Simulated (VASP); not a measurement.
Wanted: the native input for a VASP 6.6.1 run.

* Task: relaxation of cell and atoms
* Functional: PBE
* Potentials or basis: VASP PAW PBE potentials, release 64 (Al, Ga_d, N)
* Cutoff: 520 eV
* k mesh: 4 × 4 × 5
* Occupations: gaussian, width 0.15 eV
* Spin: no spin polarisation
* Further INCAR settings: PREC = Normal; ALGO = Fast; EDIFF = 0.0001; IBRION = 2; EDIFFG = -0.08; NSW = 24; ISIF = 3

The structure of AlGaN2 lies in POSCAR:

```
AlGaN2
1.0
    3.5646396000      0.0000000000      0.0000000000
    0.0000000000      3.5646396000      0.0000000000
    0.0000000000      0.0000000000      3.4873340300
Al Ga N
1 1 2
Direct
    0.5000000000      0.5000000000      0.0000000000
    0.0000000000      0.0000000000      0.0000000000
    0.0000000000      0.5000000000      0.5000000000
    0.5000000000      0.0000000000      0.5000000000
```

The cell was built by a generator and needn't be a form met in nature.

These files were run (other wordings do the same):

INCAR

```
ALGO     = Fast           # electronic algorithm
EDIFF    = 1E-4           # SCF threshold, eV
EDIFFG   = -0.08          # ionic threshold
ENCUT    = 520            # plane-wave cutoff, eV
GGA      = PE             # functional
IBRION   = 2              # ionic algorithm
ISIF     = 3              # what is computed and relaxed
ISMEAR   = 0              # smearing method
LASPH    = T              # aspherical terms in the spheres
LCHARG   = F              # write CHGCAR
LREAL    = F              # projectors in reciprocal space
LWAVE    = F              # write WAVECAR
NELM     = 60             # most SCF steps
NSW      = 24             # ionic steps
PREC     = Normal         # precision mode
SIGMA    = 0.15           # smearing width, eV
```

KPOINTS

```
k-points
0
Gamma
  4 4 5
```

Potentials or basis: VASP PAW PBE potentials, release 64 (Al, Ga_d, N).

Launch:

```sh
$ cat potpaw_PBE.64/Al/POTCAR potpaw_PBE.64/Ga_d/POTCAR potpaw_PBE.64/N/POTCAR > POTCAR
$ mpirun -np 1 vasp_std > vasp.out
```

It gave:

| Property | Result |
| --- | --- |
| Relaxed volume | 9.65 Å³/atom |
| Relaxed cell | a = 3.766 Å, b = 3.766 Å, c = 2.722 Å, α = 90.00°, β = 90.00°, γ = 90.00° |
| Space group after relaxing (to 0.05 Å) | P4/mmm (No. 123) |
| Energy gained by relaxing | 684.9 meV/atom |
| Ionic steps | 10 |
| Pressure after relaxing | 0.0 GPa |
| Band gap on the k mesh | none (metal or under the smearing width) |

Caveat: the k mesh is coarse (spacing up to 0.44 Å⁻¹), so the values aren't converged.

Wall time 48 s on 1 thread of AMD EPYC 9R14 (Zen 4), on a shared host, peak memory 0.11 GiB.
